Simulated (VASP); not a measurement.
Crystal: GaF.

```
CELL_PARAMETERS angstrom
0.00000 2.57696 2.57696
2.57696 0.00000 2.57696
2.57696 2.57696 0.00000
ATOMIC_POSITIONS crystal
Ga 0.25000 0.25000 0.25000
F 0.00000 0.00000 0.00000
```

The cell was built by a generator and needn't be a form met in nature.

Base run:

* Program: VASP 6.6.1
* Functional: MS2
* Potentials or basis: VASP PAW PBE potentials, release 64 (Ga_d, F)
* Cutoff: 520 eV
* k mesh: 9 × 9 × 9
* Occupations: fermi-dirac, width 0.05 eV
* Spin: no spin polarisation

Its results: band gap on the k mesh 0.96 eV, direct; pressure 11.1 GPa.

Task: After a change of settings the same cell gave: band gap on the k mesh 0.85 eV, direct; pressure 11.4 GPa. Which change was it?
A. functional from MS2 to TPSS
B. functional from MS2 to r2SCAN; further incar settings from ALGO = Normal; EDIFF = 1e-07 to ALGO = Normal; EDIFF = 1e-06
C. functional from MS2 to revTPSS; further incar settings from ALGO = Normal; EDIFF = 1e-07 to ALGO = Normal; EDIFF = 1e-06; NBANDS = 17

Result: C.

Caveats: the PAW data sets were made with another functional, which shifts forces and pressure a little; the mesh misses the band edges, which the band path finds closer together.

Wall time of the runs with 2 atoms in the input: r2SCAN single point, 85 s; TPSS band structure, 2.3 min; revTPSS band structure, 2.7 min; MS2 band structure, 3.3 min. They ran on one MPI rank of Intel Xeon 6975P-C (Granite Rapids) or Intel Xeon Platinum 8488C (Sapphire Rapids). This isn't a like-for-like benchmark. The hosts were shared with other jobs, which can slow a run.
